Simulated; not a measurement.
## A plane-wave run on YSi2W2

Input file of the program:

```yaml
crystal:
  lattice:
    - [0.0, 4.113014, 0.0]
    - [4.113014, 0.0, 0.0]
    - [2.056507, 2.056507, -4.960758]
  atoms:
    - { symbol: Si, position: [0.37, 0.37, 0.26] }
    - { symbol: Si, position: [0.63, 0.63, 0.74] }
    - { symbol: W, position: [0.75, 0.25, 0.5], spin: 1, spin_axis: [0.07541, -0.52903, -0.84525] }
    - { symbol: W, position: [0.25, 0.75, 0.5], spin: 1, spin_axis: [-0.16535, -0.30428, 0.93812] }
    - { symbol: "Y", position: [0.0, 0.0, 0.0] }
  symmetry: { tolerance: 0.0003 }
kpoints:
  mp_grid: { grid: [6, 6, 6], shift: [0, 0, 0] }
  band_path:
    path:
      - [0.0, 0.0, 0.0]
      - [0.5, 0.5, 0.5]
      - [0.5, 0.5, 0.25]
      - [0.0, 0.5, 0.0]
      - [0.0, 0.0, 0.0]
      - [0.0, 0.0, -0.5]
      - [0.0, 0.41407208, -0.29296396]
      - [0.0, 0.58592792, 0.29296396]
      - [0.0, 0.0, 0.0]
      - [0.5, 0.5, 0.5]
      - [0.41407208, 0.58592792, 0.5]
    npoints: 6
magnetization:
  noncollinear: true
  spin_orbit: false
scf:
  occupations: { method: gaussian, width: 0.2491 }
  lower_state_search: "off"
  max_iter: 200
hamiltonian:
  pseudopotentials: { kind: paw }
  xc: lda
basis:
  ecutwfc: 420
  fft_grid_basis: typed
output:
  forces: true
  stress: true
  eigenvalues: true
  bader: true
  populations: true
  elf: true
  write_potential: true
  volumetric_format: npy
  dos:
    e_range: [-12, 8]
    de: 0.05
    projected: { site_lists: { Si: [Si], W: [W], "Y": ["Y"] } }
    method: { smearing: { sigma: 0.1, scheme: gaussian } }
checkpoint:
  read: saved_state
```

The run starts from an earlier solution of this cell. The state carries no moments; the state need not be the lowest.

Parts of the output:

```
Magnetization: |M| = 0.0000 μB,  M = ( 0.0000,  0.0000, +0.0000) μB
Absolute magnetization: 0.0000 μB (∫|m|, with the PAW one-centre terms)
  site 0: m = ( 0.0000,  0.0000, +0.0000) μB, |m| = 0.0000 μB  (R = 0.98 Å)
  site 1: m = ( 0.0000,  0.0000, +0.0000) μB, |m| = 0.0000 μB  (R = 0.98 Å)
  site 2: m = ( 0.0000,  0.0000, +0.0000) μB, |m| = 0.0000 μB  (R = 0.98 Å)
  site 3: m = ( 0.0000,  0.0000,  0.0000) μB, |m| = 0.0000 μB  (R = 0.98 Å)
  site 4: m = ( 0.0000,  0.0000, +0.0000) μB, |m| = 0.0000 μB  (R = 1.31 Å)
Free energy (F): -25223.4353 eV
Harris-Foulkes:  -25223.4353 eV  (|F-HF|=1.09e-11)
Internal energy: -25223.3096 eV  (E = F + TS)
E sigma→0 (E₀):  -25223.3725 eV
Entropy (-TS):   -0.1257 eV (-25.145 meV/atom)
Fermi energy:    15.2301 eV
--- Per-component energies (eV) ---
  E_band       = -330.1648
  E_kinetic    = 1307.9401
  E_local      = -2590.1350  (includes V_loc(G=0)·N_el)
  E_nonlocal   = 124.6762
  E_hartree    = 966.6276
  E_xc         = -819.3627
  E_vxc        = -780.8201  (∫ρ·V_xc dr)
  E_paw        = -20318.0898  (= ΣΔE_a)
  E_vpaw       = -325.0810  (= ΣTr[D̂ρ^β])
  E_aug_tail   = -0.0001  (compensation charges beyond the density's cutoff)
  E_ewald      = -3896.0303
  E_core_change = 1.0646  (= ΣΔE_core)
  E_smearing   = -0.1257  (= −TS)
--- Forces (eV/Å), atoms counted from 1 ---
  atom   1  Si     0.0000     0.0000     3.1036
  atom   2  Si     0.0000     0.0000    -3.1036
  atom   3  W      0.0000     0.0000     0.0000
  atom   4  W      0.0000     0.0000     0.0000
  atom   5  Y      0.0000     0.0000     0.0000
--- Stress (GPa, compression-positive) ---
        9.3185       0.0000       0.0000
        0.0000       9.3185       0.0000
        0.0000       0.0000      17.0993
  P = ⅓ Tr σ = 11.9121 GPa (119.121 kbar)
--- Löwdin populations: 5 sites ---
  site symbol       q [e]
     0     Si      4.1871
     1     Si      4.1871
     2      W     13.8206
     3      W     13.8206
     4      Y     10.6381
  spilling = 0.0074 (of n_electrons = 47.0000)
--- Bader charges: 5 sites ---
  site symbol  charge [e]  shift [e]  m_x [muB]  m_y [muB]  m_z [muB]
     0     Si     -0.5616     0.0047     0.0000     0.0000     0.0000
     1     Si     -0.5617     0.0047     0.0000     0.0000     0.0000
     2      W     -0.2004     0.0047     0.0000     0.0000     0.0000
     3      W     -0.2004     0.0047     0.0000     0.0000     0.0000
     4      Y      1.5241     0.0000     0.0000     0.0000     0.0000
```

Absolute energies hang on the potentials; compare differences alone.

Origin: a known structure type with other elements, at an estimated volume, so it need not be a known compound. Caveats: atoms or cell far from equilibrium; wide smearing.

Time and hardware: the run behind this (5 atoms in its input) took 69 s (wall time) on 2 threads (processor not recorded). The program was a development build.
